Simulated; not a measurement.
# Could Ga$_{2}$SbP exist in this structure?

Plane-wave DFT with scalar-relativistic PAW potentials. The crystal relaxes under PBE to R3m with a = 4.146 Å, c = 20.388 Å, 25.29 Å³/atom. No spin polarisation. The structure is a made-up candidate, not known to be the stable one.

```cif
data_structure
_symmetry_space_group_name_H-M 'R3m:H'
_symmetry_Int_Tables_number 160
_cell_length_a 4.1458
_cell_length_b 4.1458
_cell_length_c 20.3883
_cell_angle_alpha 90.000
_cell_angle_beta 90.000
_cell_angle_gamma 120.000
_cell_volume 303.48
loop_
_atom_site_label
_atom_site_type_symbol
_atom_site_symmetry_multiplicity
_atom_site_Wyckoff_symbol
_atom_site_fract_x
_atom_site_fract_y
_atom_site_fract_z
_atom_site_occupancy
Ga1 Ga 3 a 0.66667 0.33333 0.32622 1
Ga2 Ga 3 a 0.33333 0.66667 0.17458 1
Sb1 Sb 3 a 0.00000 0.00000 0.12453 1
P1 P 3 a 0.33333 0.66667 0.29134 1
```

Task: Test it against the elements, against displacements at the zone centre and against strain.

Result:
- Energy over the elements: -0.215 eV/atom (PBE, standard states in the same functional, gases uncorrected)
- Optical modes at Γ: all 9 real, 55 to 342 cm⁻¹ (PBEsol, no gap at this level, so no LO-TO term)
- Least eigenvalue of the elastic tensor: 25 GPa (PBE, smearing 0.15 eV on a cell relaxed with it; where the run has no gap this value hangs on mesh and smearing)

It passes all three tests. So it is a local minimum against everything tried and bound against the elements. Modes at other wave vectors, other structures and decomposition into other compounds weren't tested here. The modes and the tensor belong to cells relaxed at their own level (25.32 Å³/atom for the tensor), not to the cell shown.

Spin-orbit coupling is left out, which matters for the bands of heavy elements.

Timing: 9 timed runs behind this took 4.8 s to 31 min of wall time each (median 18 s), on 1 to 4 threads of Arm Neoverse N1 or Arm Neoverse V2 (where recorded). Among them: PBE cell relaxation (4 atoms), 1.9 min on 2 threads; PBEsol phonon run, 29 min on 2 threads; PBE elastic-constant run (4 atoms), 31 min on 2 threads. The times give a sense of scale, and aren't a controlled comparison. Some hosts were shared with other jobs. The program was a development build.
